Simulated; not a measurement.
Method: DFT PBE, scalar-relativistic, plane waves, PAW. All cells share a 420 eV cutoff and Γ-centred k meshes spaced at most about 0.3 Å⁻¹ (about 0.25 or finer for metals, 2π included). No spin polarisation in the final relaxations.

All energies are static (0 K, no zero-point motion).

Compare these two cells of IrW3, each relaxed at this level.

A.

```
CELL_PARAMETERS angstrom
3.23799 0.00000 0.00000
0.00000 3.23799 0.00000
0.00000 0.00000 6.05499
ATOMIC_POSITIONS crystal
Ir 0.00000 0.00000 0.00000
W 0.50000 0.50000 0.25332
W 0.50000 0.50000 0.74668
W 0.00000 0.00000 0.50000
```

B.

```
CELL_PARAMETERS angstrom
2.79073 0.00000 0.00000
-1.39537 2.41684 0.00000
0.00000 0.00000 9.39837
ATOMIC_POSITIONS crystal
Ir 0.66667 0.33333 0.00000
W 0.66667 0.33333 0.50000
W 0.33333 0.66667 0.23858
W 0.33333 0.66667 0.76142
```

Problem. Which is lower in energy, and by how much?

Solution. B is lower, by 18 meV/atom. A has Ir and W ordered on bcc sites, space group P4/mmm (No. 123), 15.9 Å³/atom and no gap on its mesh; B has Ir and W ordered on hcp sites, space group P-6m2 (No. 187), 15.8 Å³/atom and no gap. Counting all near atoms (those within 1.25 times the shortest distance at each site; a plus sign parts nearer from farther groups; a slash parts the counts of unlike sites), A has Ir 14, W 14/8+6 and B has Ir 12, W 12. Even the lower one lies +0.14 eV/atom against the reference forms of the elements (uncorrected), so neither is stable at this level. In A, around Ir lie 8 W at 2.76 Å, 2 W at 3.03 Å and 4 Ir at 3.24 Å; W on a site of symmetry 4mm has 4 W at 2.73 Å, 4 Ir at 2.76 Å, 2 W at 2.99–3.07 Å and 4 W at 3.24 Å; W on a site of symmetry 4/mmm has 8 W at 2.73 Å, 2 Ir at 3.03 Å and 4 W at 3.24 Å. In B, Ir is surrounded by 6 W at 2.76 Å and 6 Ir at 2.79 Å; W on a site of symmetry -6m2 is surrounded by 12 W at 2.79–2.94 Å; around W on a site of symmetry 3m lie 3 Ir at 2.76 Å and 9 W at 2.79–2.94 Å. Both come from invented guesses. A third cell relaxed alike, in Pm-3m, lies 101 meV/atom below the lower of the two.

These runs have no spin–orbit coupling, which can matter for Ir and W. Cells relaxed within their symmetry can be saddle points.

Run times: 3 of the runs behind this (PBE cell relaxation; inputs of 4 atoms) needed 47 s to 4.7 min of wall time each, on one thread of Intel Xeon at 2.5 GHz (Skylake/Cascade Lake). Launch command: `dft run input.yaml --threads 1 --pin off --max-ram 2560MiB --backend cpu --events-out ev --progress --plain --runs-dir out`. The hosts were shared, so the times are rough. The program was a development build.
